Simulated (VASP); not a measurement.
# CdSe (F-43m) in VASP: notebook

One crystal, CdSe, is run at these levels: PBEsol; tasks: band structure.

Everything below comes from runs of VASP 6.6.1. Logs are shortened: lines on timing, memory, paths and dates and some standing lists are left out, and cuts for length are marked.

## Step 1: The crystal as given

Symmetry: F-43m, No. 216, cubic system. The conventional cell has a = 6.092 Å, b = 6.092 Å, c = 6.092 Å, α = 90.00°, β = 90.00°, γ = 90.00°. Cd (site symmetry -43m) has 4 Se at 2.64 Å as nearest neighbours. Se (site symmetry -43m) is surrounded by 4 Cd at 2.64 Å.

The cell was built by a generator and needn't be a form met in nature.

## Step 2: Band structure, PBEsol

The input, INCAR:

```
SYSTEM = CdSe
  ALGO = Normal
  EDIFF = 1E-6
  ENCUT = 520
  GGA = PS
  ICORELEVEL = 1
  ISIF = 2
  ISMEAR = 0
  LASPH = .True.
  LCHARG = .False.
  LREAL = .False.
  LWAVE = .False.
  NBANDS = 16
  NELM = 80
  PREC = Accurate
  SIGMA = 0.03
```

The input, KPOINTS:

```
k-points
0
Gamma
  8 8 8
  0 0 0
```

The input, POSCAR:

```
CdSe                                    
1.0
    0.0000000000      3.0462071933      3.0462071933
    3.0462071933      0.0000000000      3.0462071933
    3.0462071933      3.0462071933      0.0000000000
  Cd              Se            
     1     1
Direct
     0.0000000000000000    0.0000000000000000    0.0000000000000000
     0.2500000000000000    0.2500000000000000    0.2500000000000000
```

The input, KPOINTS_OPT:

```
explicit points
209
Reciprocal
 0.0000000000  0.0000000000  0.0000000000 1
 0.0263157895  0.0000000000  0.0263157895 1
 0.0526315789  0.0000000000  0.0526315789 1
 0.0789473684  0.0000000000  0.0789473684 1
 0.1052631579  0.0000000000  0.1052631579 1
 0.1315789474  0.0000000000  0.1315789474 1
[... 201 lines left out ...]
 0.4250000000  0.0000000000  0.4250000000 1
 0.4500000000  0.0000000000  0.4500000000 1
```

Potentials or basis: VASP PAW PBE potentials, release 64 (Cd, Se).

Launch:

```console
cat potpaw_PBE.64/Cd/POTCAR potpaw_PBE.64/Se/POTCAR > POTCAR
mpirun -np 1 vasp_std > vasp.out
```

OUTCAR:

```text
SYSTEM = CdSe
   EDIFF = 1E-6
   ENCUT = 520
   GGA = PS
   ISIF = 2
   ISMEAR = 0
   LASPH = .True.
   LREAL = .False.
   NELM = 80
   PREC = Accurate

 ion  position               nearest neighbor table
   1  0.000  0.000  0.000-   2 2.64   2 2.64   2 2.64   2 2.64
   2  0.250  0.250  0.250-   1 2.64   1 2.64   1 2.64   1 2.64

  LATTYP: Found a face centered cubic cell.
 ALAT       =     6.0924143866

  Lattice vectors:

 A1 = (   0.0000000000,   3.0462071933,   3.0462071933)
 A2 = (   3.0462071933,   0.0000000000,   3.0462071933)
 A3 = (   3.0462071933,   3.0462071933,   0.0000000000)

Analysis of symmetry for initial positions (statically):
=====================================================================
 Subroutine PRICEL returns:
 Original cell was already a primitive cell.

 Routine SETGRP: Setting up the symmetry group for a
 face centered cubic supercell.

 Subroutine GETGRP returns: Found 24 space group operations
 (whereof 24 operations were pure point group operations)
 out of a pool of 48 trial point group operations.

The static configuration has the point symmetry T_d .

Analysis of symmetry for dynamics (positions and initial velocities):
=====================================================================
 Subroutine PRICEL returns:
 Original cell was already a primitive cell.

 Routine SETGRP: Setting up the symmetry group for a
 face centered cubic supercell.

 Subroutine GETGRP returns: Found 24 space group operations
 (whereof 24 operations were pure point group operations)
 out of a pool of 48 trial point group operations.

The dynamic configuration has the point symmetry T_d .

 Subroutine INISYM returns: Found 24 space group operations
 (whereof 24 operations are pure point group operations),
 and found     1 'primitive' translations

----------------------------------------------------------------------------------------

                                     Primitive cell

  volume of cell :      56.5338

  direct lattice vectors                    reciprocal lattice vectors
     0.000000000  3.046207193  3.046207193    -0.164138540  0.164138540  0.164138540
     3.046207193  0.000000000  3.046207193     0.164138540 -0.164138540  0.164138540
     3.046207193  3.046207193  0.000000000     0.164138540  0.164138540 -0.164138540

  length of vectors
     4.307987527  4.307987527  4.307987527     0.284296290  0.284296290  0.284296290

  position of ions in fractional coordinates (direct lattice)
     0.000000000  0.000000000  0.000000000
     0.250000000  0.250000000  0.250000000

  ion indices of the primitive-cell ions
   primitive index   ion index
                 1           1
                 2           2

----------------------------------------------------------------------------------------

 KPOINTS: k-points

Automatic generation of k-mesh.
 Grid dimensions read from file:
 generate k-points for:    8    8    8

 Generating k-lattice:

  Cartesian coordinates                     Fractional coordinates (reciprocal lattice)
    -0.020517317  0.020517317  0.020517317     0.125000000  0.000000000  0.000000000
     0.020517317 -0.020517317  0.020517317     0.000000000  0.125000000  0.000000000
     0.020517317  0.020517317 -0.020517317     0.000000000  0.000000000  0.125000000

  Length of vectors
     0.035537036  0.035537036  0.035537036

  Shift w.r.t. Gamma in fractional coordinates (k-lattice)
     0.000000000  0.000000000  0.000000000

 Subroutine IBZKPT returns following result:
 ===========================================

 Found     29 irreducible k-points:

 Following reciprocal coordinates:
            Coordinates               Weight
  0.000000  0.000000  0.000000      1.000000
  0.125000  0.000000  0.000000      8.000000
  0.250000  0.000000  0.000000      8.000000
  0.375000  0.000000  0.000000      8.000000
  0.500000  0.000000  0.000000      4.000000
  0.125000  0.125000  0.000000      6.000000
[... 16 lines left out ...]
  0.500000  0.250000  0.125000     48.000000
 -0.375000  0.250000  0.125000     24.000000
 [... further k-points ...]
   k-points           NKPTS =     29   k-points in BZ     NKDIM =     29   number of bands    NBANDS=     16
   number of dos      NEDOS =    301   number of ions     NIONS =      2
   total plane-waves  NPLWV =  32768
   dimension x,y,z NGX =    32 NGY =   32 NGZ =   32
   dimension x,y,z NGXF=    64 NGYF=   64 NGZF=   64
   ions per type =               1   1
   NGX,Y,Z   is equivalent  to a cutoff of  12.35, 12.35, 12.35 a.u.
   NGXF,Y,Z  is equivalent  to a cutoff of  24.70, 24.70, 24.70 a.u.
 SYSTEM =  CdSe
   PREC   = accura    normal or accurate (medium, high low for compatibility)
   ISTART =      0    job   : 0-new  1-cont  2-samecut
   ICHARG =      2    charge: 1-file 2-atom 10-const
   ISPIN  =      1    spin polarized calculation?
   LNONCOLLINEAR =      F non collinear calculations
   LSORBIT =      F    spin-orbit coupling
   LASPH  =      T    aspherical Exc in radial PAW
   ENCUT  =  520.0 eV  38.22 Ry    6.18 a.u.   8.01  8.01  8.01*2*pi/ulx,y,z
   NELM   =     80;   NELMIN=  2; NELMDL= -5     # of ELM steps
   EDIFF  = 0.1E-05   stopping-criterion for ELM
   LREAL  =      F    real-space projection
   EDIFFG = 0.1E-04   stopping-criterion for IOM
   NSW    =      0    number of steps for IOM
   IBRION =     -1    ionic relax: 0-MD 1-quasi-New 2-CG
   NFREE  =      0    steps in history (QN), initial steepest desc. (CG)
   ISIF   =      2    stress and relaxation
   ISYM   =      2    0-nonsym 1-usesym 2-fastsym
   POTIM  = 0.5000    time-step for ionic-motion
   TEBEG  =    0.0;   TEEND  =   0.0 temperature during run
   PSTRESS=    0.0 pullay stress
   NELECT =      18.0000    total number of electrons
   NUPDOWN=      -1.0000    fix difference up-down
   EMIN   =  10.00;   EMAX   =-10.00  energy-range for DOS
   EFERMI =   0.00;   METHOD = LEGACY
   ISMEAR =     0;   SIGMA  =   0.03  broadening in eV -4-tet -1-fermi 0-gaus
   EFERMI_NEDOS =   21; number of points for ismear=-14 and -15
   IALGO  =     38    algorithm
   IMIX   =      4    mixing-type and parameters
     AMIX     =   0.40;   BMIX     =  1.00
     AMIX_MAG =   1.60;   BMIX_MAG =  1.00
  volume/ion in A,a.u.               =      28.27       190.75
  Fermi-wavevector in a.u.,A,eV,Ry     =   1.117883  2.112492 17.002680  1.249662
  Thomas-Fermi vector in A             =   2.254509
   LORBIT       =      0    0 simple, 1 ext, 2 COOP (PROOUT), +10 PAW based schemes
   GGA     = PS    functional components
   LHFCALC =     F    Hartree Fock is set to
   AEXX    =    0.0000 exact exchange contribution
   IVDW    =     0    specifies the selected vdW correction
   LEPSILON=     F    determine dielectric tensor
   LRPA    =     F    only Hartree local field effects (RPA)
 non-spin polarized calculation
 Gauss-broadening in eV      SIGMA  =   0.03
  energy-cutoff  :      520.00
  volume of cell :       56.53
 maximum number of plane-waves:      1540
   NGX = 17   NGY = 17   NGZ = 17

 number of electron      18.0000004 magnetization

 Free energy of the ion-electron system (eV)
  ---------------------------------------------------
  ext. energy  EPLUGINS =         0.00000000
  ---------------------------------------------------
  free energy    TOTEN  =        -6.17738856 eV

  energy without entropy =       -6.17738856  energy(sigma->0) =       -6.17738856

 the core state eigenenergies are
   1-  1s -26514.7624  2s  -3931.9287  2p  -3527.1846  3s   -728.7757  3p   -596.0649
       3d   -388.5185  4s   -100.9085  4p    -61.9603
   2-  1s -12495.9291  2s  -1599.4473  2p  -1405.7952  3s   -206.1227  3p   -145.5937
       3d    -45.7811

 E-fermi :   0.9081     XC(G=0):  -9.0767

 val. band max:        0.7729610615   @ k =   0.0000   0.0000   0.0000
 cond. band min:       1.2457523053   @ k =   0.0000   0.0000   0.0000
 fundamental gap:      0.4727912438
 Fermi energy:         0.9080502215

 k-point     1 :       0.0000    0.0000    0.0000
  band No.  band energies     occupation
      1     -11.8233      2.00000
      2      -7.1228      2.00000
      3      -7.1228      2.00000
      4      -7.1228      2.00000
      5      -6.7468      2.00000
      6      -6.7468      2.00000
[... 8 lines left out ...]
     15      11.8265      0.00000
     16      11.8265      0.00000

 k-point     2 :       0.1250    0.0000    0.0000
  band No.  band energies     occupation
      1     -11.7693      2.00000
      2      -7.1056      2.00000
      3      -7.1056      2.00000
      4      -7.0760      2.00000
      5      -6.7478      2.00000
      6      -6.7478      2.00000
[... 8 lines left out ...]
     15      11.0193      0.00000
     16      11.0797      0.00000

 k-point     3 :       0.2500    0.0000    0.0000
  band No.  band energies     occupation
      1     -11.6371      2.00000
      2      -7.0680      2.00000
      3      -7.0680      2.00000
      4      -6.9153      2.00000
      5      -6.7449      2.00000
      6      -6.7449      2.00000
[... 8 lines left out ...]
     15      10.7688      0.00000
     16      10.7688      0.00000

 k-point     4 :       0.3750    0.0000    0.0000
  band No.  band energies     occupation
      1     -11.5032      2.00000
      2      -7.0382      2.00000
      3      -7.0382      2.00000
      4      -6.7321      2.00000
      5      -6.7321      2.00000
      6      -6.6397      2.00000
[... 8 lines left out ...]
     15      11.6513      0.00000
     16      11.6513      0.00000
[... 155 lines left out ...]
      1     -11.5764      2.00000
      2      -7.0015      2.00000
      3      -7.0015      2.00000
      4      -6.9670      2.00000
      5      -6.7557      2.00000
      6      -6.7174      2.00000
[... 8 lines left out ...]
     15      12.3432      0.00000
     16      13.8326      0.00000

 k-point    14 :       0.3750    0.2500    0.0000
  band No.  band energies     occupation
      1     -11.4701      2.00000
      2      -6.9847      2.00000
      3      -6.9581      2.00000
      4      -6.8747      2.00000
      5      -6.7082      2.00000
      6      -6.6498      2.00000
[... 8 lines left out ...]
     15      12.7499      0.00000
     16      13.7815      0.00000

 k-point    15 :       0.5000    0.2500    0.0000
  band No.  band energies     occupation
      1     -11.3897      2.00000
      2      -6.9839      2.00000
      3      -6.9422      2.00000
      4      -6.8130      2.00000
      5      -6.7124      2.00000
      6      -6.4256      2.00000
[... 8 lines left out ...]
     15      13.0849      0.00000
     16      13.7238      0.00000

 k-point    16 :      -0.3750    0.2500    0.0000
  band No.  band energies     occupation

------------------------ aborting loop because EDIFF is reached ----------------------------------------

  FORCE on cell =-STRESS in cart. coord.  units (eV):
  Direction    XX          YY          ZZ          XY          YZ          ZX
  --------------------------------------------------------------------------------------
  -------------------------------------------------------------------------------------
  Total        0.0192525      0.0192525      0.0192525      0.0000000      0.0000000      0.0000000
  in kB        0.5456187      0.5456187      0.5456187      0.0000000      0.0000000      0.0000000
  external PRESSURE =       0.5456187 kB  Pullay stress =       0.0000000 kB

 VOLUME and BASIS-vectors are now :
 -----------------------------------------------------------------------------
  energy-cutoff  :      520.00
  volume of cell :       56.53
      direct lattice vectors                 reciprocal lattice vectors
     0.000000000  3.046207193  3.046207193    -0.164138540  0.164138540  0.164138540
     3.046207193  0.000000000  3.046207193     0.164138540 -0.164138540  0.164138540
     3.046207193  3.046207193  0.000000000     0.164138540  0.164138540 -0.164138540

 POSITION                                       TOTAL-FORCE (eV/Angst)
 -----------------------------------------------------------------------------------
      0.00000      0.00000      0.00000         0.000000      0.000000      0.000000
      1.52310      1.52310      1.52310        -0.000000     -0.000000     -0.000000
 -----------------------------------------------------------------------------------
    total drift:                               -0.000000     -0.000000     -0.000000

  FREE ENERGIE OF THE ION-ELECTRON SYSTEM (eV)
  ---------------------------------------------------
  free  energy   TOTEN  =        -6.1773885640 eV

  energy  without entropy=       -6.1773885640  energy(sigma->0) =       -6.17738856
```

Run time: 2.5 min. Hardware: 1 thread of AMD EPYC, shared host; peak memory 0.16 GiB.

What came out:

```yaml
Free_energy: -6.1774 eV
Pressure: 0.1 GPa
Band_gap_on_the_k_mesh: 0.47 eV, direct
Band_gap_along_the_path: 0.47 eV, direct
```

Levels at the corners of the path, in eV from the valence-band top:
```tsv
point	band 7	band 8	band 9	band 10	band 11	band 12
Γ	0.00	0.00	0.00	0.47	5.85	5.85
X	-4.11	-1.86	-1.86	3.01	3.67	8.96
X	-4.11	-1.86	-1.86	3.01	3.67	8.96
W	-4.01	-2.25	-2.23	4.97	5.10	6.36
W	-4.01	-2.25	-2.23	4.97	5.10	6.36
K	-4.04	-2.55	-1.53	3.60	5.07	8.12
K	-4.04	-2.55	-1.53	3.60	5.07	8.12
Γ	0.00	0.00	0.00	0.47	5.85	5.85
Γ	0.00	0.00	0.00	0.47	5.85	5.85
L	-4.42	-0.75	-0.75	2.28	6.36	6.36
L	-4.42	-0.75	-0.75	2.28	6.36	6.36
U	-4.04	-2.55	-1.53	3.60	5.07	8.12
U	-4.04	-2.55	-1.53	3.60	5.07	8.12
W	-4.01	-2.25	-2.23	4.97	5.10	6.36
W	-4.01	-2.25	-2.23	4.97	5.10	6.36
L	-4.42	-0.75	-0.75	2.28	6.36	6.36
L	-4.42	-0.75	-0.75	2.28	6.36	6.36
K	-4.04	-2.55	-1.53	3.60	5.07	8.12
U	-4.04	-2.55	-1.53	3.60	5.07	8.12
X	-4.11	-1.86	-1.86	3.01	3.67	8.96
```

Core levels (eV, on the scale of the bands):
```tsv
atom	levels
1 Cd	1s -26514.8, 2s -3931.9, 2p -3527.2, 3s -728.8, 3p -596.1, 3d -388.5, 4s -100.9, 4p -62.0
2 Se	1s -12495.9, 2s -1599.4, 2p -1405.8, 3s -206.1, 3p -145.6, 3d -45.8
```

Caveat: the PAW data sets were made with another functional, which shifts forces and pressure a little.

## Step 3: Band structure, PBEsol, spin-orbit coupling, no magnetisation

The input, INCAR:

```
SYSTEM = CdSe
  ALGO = Normal
  EDIFF = 1E-6
  ENCUT = 520
  GGA = PS
  GGA_COMPAT = .False.
  ISIF = 2
  ISMEAR = 0
  LASPH = .True.
  LCHARG = .False.
  LNONCOLLINEAR = .True.
  LORBIT = 11
  LREAL = .False.
  LSORBIT = .True.
  LWAVE = .False.
  MAGMOM = 0 0 0 0 0 0
  NBANDS = 32
  NELM = 80
  PREC = Accurate
  SIGMA = 0.03
```

The input, KPOINTS:

```
k-points
0
Gamma
  6 6 6
  0 0 0
```

POSCAR is that of step 2.

KPOINTS_OPT is that of step 2.

Potentials or basis: VASP PAW PBE potentials, release 64 (Cd, Se).

Launch:

```console
cat potpaw_PBE.64/Cd/POTCAR potpaw_PBE.64/Se/POTCAR > POTCAR
mpirun -np 1 vasp_ncl > vasp.out
```

Wall time 9.8 min (1 thread of AMD EPYC, shared host); peak memory 0.29 GiB.

It converged, with:

* Free energy: -6.2220 eV
* Pressure: 0.1 GPa
* Valence electrons inside the program's atomic spheres: Cd 10.31; Se 3.84

Caveat: the PAW data sets were made with another functional, which shifts forces and pressure a little.
